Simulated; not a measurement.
Which starts lead to the lowest Si3Ge2 cell?

These are results of an electronic-structure code, DFT PBE, scalar-relativistic, plane waves, PAW, not measurements. The screen uses 420 eV, coarse Γ-centred meshes (up to 0.6 Å⁻¹ on the start cell), Gaussian smearing of 0.2 eV, tolerances of 0.08 eV/Å and 0.8 GPa and 16 steps at most, with the symmetry of each start kept. No spin polarisation. Energies are free energies per atom, good to about 0.1 eV/atom between metallic cells, end volumes are rough, and groups of ends are read at 0.1 Å.

The candidates are structure types from databases with the species swapped, cells proposed by chemical analogy and random cells on Wyckoff sites, with guessed sizes.

```tsv
#	made from	sites	V start (Å³/atom)
1	proposed by analogy (Imma)	Si 4e, 8h; Ge 8h	21.0
2	Zn3P2 cell (Pn-3m)	Si 6d; Ge 4b	18.4
3	random sites (Pm-3m)	Si 3c; Ge 1b, 1a	19.2
4	random sites (Cmmm)	Si 4i, 2a; Ge 4j	17.3
5	random sites (I4/mmm)	Si 4e, 2b; Ge 4d	19.3
6	proposed by analogy (Imma)	Si 4e, 8h; Ge 8h	21.0
7	random sites (P6_3/mmc)	Si 6g; Ge 4f	19.0
8	random sites (Cmmm)	Si 4f, 2c; Ge 4k	16.3
9	Nb3B2 cell (P4/mbm)	Si 2a, 4h; Ge 4g	16.9
10	La2O3 cell (P321)	Si 3e; Ge 2d	15.5
11	proposed by analogy (R-3m)	Si 6c, 6c, 6c; Ge 6c, 6c	21.0
12	La2O3 cell (P-3m1)	Si 2d, 1a; Ge 2d	15.4
13	proposed by analogy (I4_1/amd)	Si 8e, 4a; Ge 8e	21.0
14	Cu3Te2 cell (P4mm)	Si 2c, 1a; Ge 1a, 1b	15.3
15	random sites (P4/mmm)	Si 2e, 1d; Ge 2h	16.1
16	In2Se3 cell (C2/m)	Si 2c, 4i; Ge 4i	16.7
17	proposed by analogy (I4_1/amd)	Si 8e, 4a; Ge 8e	21.0
```

Question: What does the screen give?

Answer: The lowest end has space group Imma (No. 74) and 21.6 Å³/atom; only candidate 6 reaches it. The lowest start before relaxing, candidate 17, ends close behind. 4 other ends lie within 0.1 eV/atom of it, so the top isn't resolved yet.

```
 #  E start (eV/atom)  E end (eV/atom)  end group  V end (Å³/atom)  finished  same end as
 6               0.02             0.00       Imma             21.6       yes            -
13               0.02             0.00   I4_1/amd             21.6       yes            -
 1               0.02             0.00       Imma             21.6       yes            -
17               0.01             0.01   I4_1/amd             21.5       yes            -
11               0.03             0.02       R-3m             21.7       yes            -
12               0.81             0.32      P-3m1             18.8       yes            -
16               0.91             0.33       C2/m             17.9       yes            -
14               0.91             0.39       P4mm             17.5       yes            -
10               4.81             0.43       P321             18.8       yes            -
 4               1.41             0.45       Cmmm             18.3       yes            -
 5               1.60             0.48     I4/mmm             18.3       yes            -
 9               0.98             0.53     P4/mbm             17.4       yes            -
 8               4.54             0.60       Cmmm             23.4       yes            -
 2               0.71             0.61      Pn-3m             21.0       yes            -
 7               4.34             0.76     P6/mmm             32.4       yes            -
 3               1.08             1.00      Pm-3m             21.8       yes            -
15               7.87             1.18     P4/mmm             32.0       yes            -
```

Energies count from the lowest end; groups are read at 0.1 Å. Ends are matched loosely, so a merged end can be a slightly distorted copy, and ends listed apart can be strained forms of one structure.

The runs shown took about 14 CPU minutes on Arm Neoverse V2, a shared host. Some types were kept out of the candidates beforehand, so the set may lack a known form.
